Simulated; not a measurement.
Level of theory: DFT PBE, scalar-relativistic, plane waves, PAW. All cells share a 420 eV cutoff and Γ-centred k meshes spaced at most about 0.3 Å⁻¹ (about 0.25 or finer for metals, 2π included). No spin polarisation in the final relaxations.

These are static total energies at zero pressure.

Compare these two cells of IrRu5, each relaxed at this level.

A.

```cif
data_structure
_symmetry_space_group_name_H-M 'P-6m2'
_symmetry_Int_Tables_number 187
_cell_length_a 2.7261
_cell_length_b 2.7261
_cell_length_c 12.9440
_cell_angle_alpha 90.000
_cell_angle_beta 90.000
_cell_angle_gamma 120.000
_cell_volume 83.31
loop_
_atom_site_label
_atom_site_type_symbol
_atom_site_symmetry_multiplicity
_atom_site_Wyckoff_symbol
_atom_site_fract_x
_atom_site_fract_y
_atom_site_fract_z
_atom_site_occupancy
Ru1 Ru 2 h 0.33333 0.66667 0.83003 1
Ru2 Ru 1 d 0.33333 0.66667 0.50000 1
Ru3 Ru 2 i 0.66667 0.33333 0.33383 1
Ir1 Ir 1 e 0.66667 0.33333 0.00000 1
```

B.

```cif
data_structure
_symmetry_space_group_name_H-M 'P4/mmm'
_symmetry_Int_Tables_number 123
_cell_length_a 2.6984
_cell_length_b 2.6984
_cell_length_c 11.4793
_cell_angle_alpha 90.000
_cell_angle_beta 90.000
_cell_angle_gamma 90.000
_cell_volume 83.59
loop_
_atom_site_label
_atom_site_type_symbol
_atom_site_symmetry_multiplicity
_atom_site_Wyckoff_symbol
_atom_site_fract_x
_atom_site_fract_y
_atom_site_fract_z
_atom_site_occupancy
Ru1 Ru 2 g 0.00000 0.00000 0.83365 1
Ru2 Ru 1 c 0.50000 0.50000 0.00000 1
Ru3 Ru 2 h 0.50000 0.50000 0.33121 1
Ir1 Ir 1 b 0.00000 0.00000 0.50000 1
```

Problem. Which form is favoured at zero pressure, and by what margin per atom?

Solution. A is lower, by 82 meV/atom. A has Ru and Ir ordered on hcp sites, space group P-6m2 (No. 187), 13.9 Å³/atom and no gap on its mesh; B has Ru and Ir ordered on fcc sites, space group P4/mmm (No. 123), 13.9 Å³/atom and no gap. Counting all near atoms (those within 1.25 times the shortest distance at each site), A and B both have Ru 12, Ir 12. Both come from invented guesses.

Spin–orbit coupling, which can matter for Ir, is left out. Cells relaxed within their symmetry can be saddle points.

Run times: of two of the runs behind this (PBE cell relaxation; inputs of 6 atoms), the shorter took 4.4 min of wall time and the longer 10 min, on one thread of Intel Xeon at 2.5 GHz (Skylake/Cascade Lake). Launch command: `dft run input.yaml --threads 1 --pin off --max-ram 2560MiB --backend cpu --events-out ev --progress --plain --runs-dir out`. The hosts were shared with other jobs. The program was a development build.
